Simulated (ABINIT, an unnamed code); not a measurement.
This is a calculation of TePt for the unnamed code. Measurements of this composition are mostly on another form, of space group No. 166.

The input input.yaml:

```yaml
crystal:
  lattice:
    - [0.0, 2.87302816, 2.87302816]
    - [2.87302816, 0.0, 2.87302816]
    - [2.87302816, 2.87302816, 0.0]
  atoms:
    - { symbol: Te, position: [0.75, 0.75, 0.75] }
    - { symbol: Pt, position: [0.0, 0.0, 0.0] }
hamiltonian:
  xc: pbe
  pseudopotentials: { kind: paw, paw: { folder: soft_1 } }
kpoints:
  mp_grid: { grid: [8, 8, 8] }
scf:
  occupations: { method: fermi_dirac, width: 0.05 }
output:
  forces: true
  stress: true
  eigenvalues: true
```

Potentials or basis: unnamed-code PAW soft_1.

The run is started by

```bash
$ dft run input.yaml --threads 1 --pin off --max-ram 3584MiB --backend cpu --events-out ev --progress --plain --runs-dir out
```

Q: Set up the same calculation for ABINIT 10.8.3 (patched build). Potentials or basis there: JTH PAW PBE v2.0, cutoff 435 eV.

A: As run (cutoffs and basis follow the program's own potentials, and thresholds, step limits or extra output files can differ):

run.abi

```
pp_dirpath "./"
pseudos "Te.GGA_PBE-JTH.xml, Pt.GGA_PBE-JTH.xml"

acell 4.063075389 4.063075389 4.063075389 Angstrom
rprim
     0.0000000000     0.7071067812     0.7071067812
     0.7071067812     0.0000000000     0.7071067812
     0.7071067812     0.7071067812     0.0000000000
ntypat 2
znucl 52 78
natom 2
typat 1 2
xred
     0.7500000000     0.7500000000     0.7500000000
     0.0000000000     0.0000000000     0.0000000000

ecut 16.0
pawecutdg 32.0
pawxcdev 0

kptopt 1
ngkpt 8 8 8
nshiftk 1
shiftk 0.0 0.0 0.0

ixc 11

nband 12
occopt 3
tsmear 0.00183747

nstep 100
tolvrs 1.0e-9

iomode 3
prtwf 0
prteig 0
prtebands 0
enunit 2
prtden 1
prtvha 1
prtvclmb 1
prtpot 1
```

Potentials or basis: JTH PAW PBE v2.0.

Command:

```console
$ abinit run.abi > log 2>&1
```

Both were run:

|  | unnamed code | ABINIT |
| --- | --- | --- |
| Pressure | 18.2 GPa | 21.6 GPa |

The unnamed code's pressure holds a Pulay term of +0.06 GPa for its cutoff of 420 eV, which the other run lacks.

The potentials hold 34 and 16 valence electrons a cell.

Where the unnamed code's input types no cutoff or centring, it takes its own default and a Γ-centred mesh.

The two runs disagree by more than potentials and bases usually give (in gap, levels, pressure or energy); the cause wasn't traced.

The cell lies far from this level's equilibrium.

Pressure is positive in compression.

Wall-clock times with 2 atoms in the input: PBE single point in the unnamed code, 1.6 s on one thread of Intel Xeon at 2.3 GHz. The hosts were shared, and the unnamed code was a development build.
